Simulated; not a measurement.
**What DFT gives for RhO₂**

```yaml
crystal:
  lattice:
    - [2.96353, 0.01623, 0.03338]
    - [-1.46771, 2.60775, 0.02402]
    - [-1.42440, 0.93804, 4.82919]
  atoms:
    - { symbol: Rh, position: [0.99399, 0.00761, 0.00011] }
    - { symbol: O, position: [0.25166, 0.75622, 0.74910] }
    - { symbol: O, position: [0.76629, 0.24996, 0.25871] }
```

Single point with PBE, spin-orbit coupling. Cutoff 420 eV, PAW datasets, 7×7×4 (shifted by 0, 0, 0.5 steps) k mesh, fermi-dirac filling (width 0.0465 eV).

Magnetic state (reached from a saved solution, and it need not be the lowest): Rh1 along (0.17, 0.18, -0.97).

Question: What happens at the Fermi level?

Answer: It is a metal, with about 2.9 states/eV a cell as the mean within 0.25 eV of the Fermi level, mostly Rh d (61 %) and O p (37 %).

Question: Is the cell too large or too small?

Answer: The pressure is -16.7 GPa (compression positive), so with the atoms held at these fractions the cell would first shrink; the forces are large, so a full relaxation may end otherwise. The principal stresses -26.0, -13.2, -10.8 GPa differ, so its shape would change too.

Question: What is the formation energy?

Answer: -0.36 eV an atom against the elements' usual phases (free molecules for gases, crystals otherwise, with no correction for O₂ or N₂), so it is bound against them; other compounds may still compete. Relaxing would lower it.

Question: Give the spin moments.

Answer: Rh1 0.65 μB of spin moment in Bader basins; net size 0.96 μB a cell.

Origin: a cell with a point defect, so it need not be a known compound. Caveats: the k mesh is coarse if the cell is a metal; atoms or cell far from equilibrium; the SCF threshold is loose for a stress.

The run behind this (3 atoms in its input) took 84 s (wall time) on 2 threads (processor not recorded). The program was a development build.
